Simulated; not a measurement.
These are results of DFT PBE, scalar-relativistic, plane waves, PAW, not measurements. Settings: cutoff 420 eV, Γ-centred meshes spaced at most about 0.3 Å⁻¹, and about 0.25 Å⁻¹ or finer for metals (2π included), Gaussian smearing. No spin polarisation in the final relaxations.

Temperature and zero-point effects are left out. All come from trial cells, and lower structures may exist.

Question: Which of these relaxed structures of BeGa2C2 is the lowest in energy?
1.

Space group Cmmm (No. 65). a = 2.776 Å, b = 16.257 Å, c = 2.783 Å, α = 90.00°, β = 90.00°, γ = 90.00°
```
atom  site  symmetry       x       y       z
  Be    2a       mmm  0.0000  0.0000  0.0000
  Ga    4i       m2m  0.5000  0.6598  0.0000
   C    4j       m2m  0.5000  0.9589  0.5000
```

2.

Space group P-6m2 (No. 187). a = 2.983 Å, b = 2.983 Å, c = 8.422 Å, α = 90.00°, β = 90.00°, γ = 120.00°
| atom | site | symmetry | x | y | z |
| --- | --- | --- | --- | --- | --- |
| Be | 1a | -6m2 | 0.0000 | 0.0000 | 0.0000 |
| Ga | 2i | 3m. | 0.6667 | 0.3333 | 0.3261 |
| C | 2i | 3m. | 0.6667 | 0.3333 | 0.9204 |

3.

Space group Cmmm (No. 65). a = 3.282 Å, b = 4.826 Å, c = 8.397 Å, α = 90.00°, β = 90.00°, γ = 90.00°
| atom | site | symmetry | x | y | z |
| --- | --- | --- | --- | --- | --- |
| Be | 2b | mmm | 0.5000 | 0.0000 | 0.0000 |
| Ga | 4k | mm2 | 0.0000 | 0.0000 | 0.6727 |
| C | 4k | mm2 | 0.0000 | 0.0000 | 0.0798 |

Answer: 2. It has space group P-6m2 (No. 187); the next, 3, with space group Cmmm (No. 65), lies 168 meV/atom higher. Counting C atoms around Be and Ga (those within 1.25 times the shortest such distance or 1.15 times the sum of covalent radii), the lowest has Be 6, Ga 1 and the next has Be 4, Ga 1. The lowest and the next both hold C–C pairs. Even the lowest lies +0.48 eV/atom against the elements.

No dispersion correction is applied, so the spacing and binding between layers, chains or molecules are poorly described (Cmmm at 12.6 Å³/atom), and this can change margins and order among such cells. Cells relaxed within their symmetry can be saddle points. The P-6m2 cell of BeGa2C2 came from shaking the Cmmm one. Some candidate types were left out of the draw beforehand, so a known form may be missing.

Timing: 3 of the runs behind this (PBE cell relaxation; inputs of 5 atoms) took 91 s to 4.7 min of wall time each, on one thread of Intel Xeon Platinum 8259CL (Skylake/Cascade Lake) or Intel Xeon Platinum 8488C (Sapphire Rapids). Launch command: `dft run input.yaml --threads 1 --pin off --max-ram 2560MiB --backend cpu --events-out ev --progress --plain --runs-dir out`. The hosts were shared, and the program was a development build.
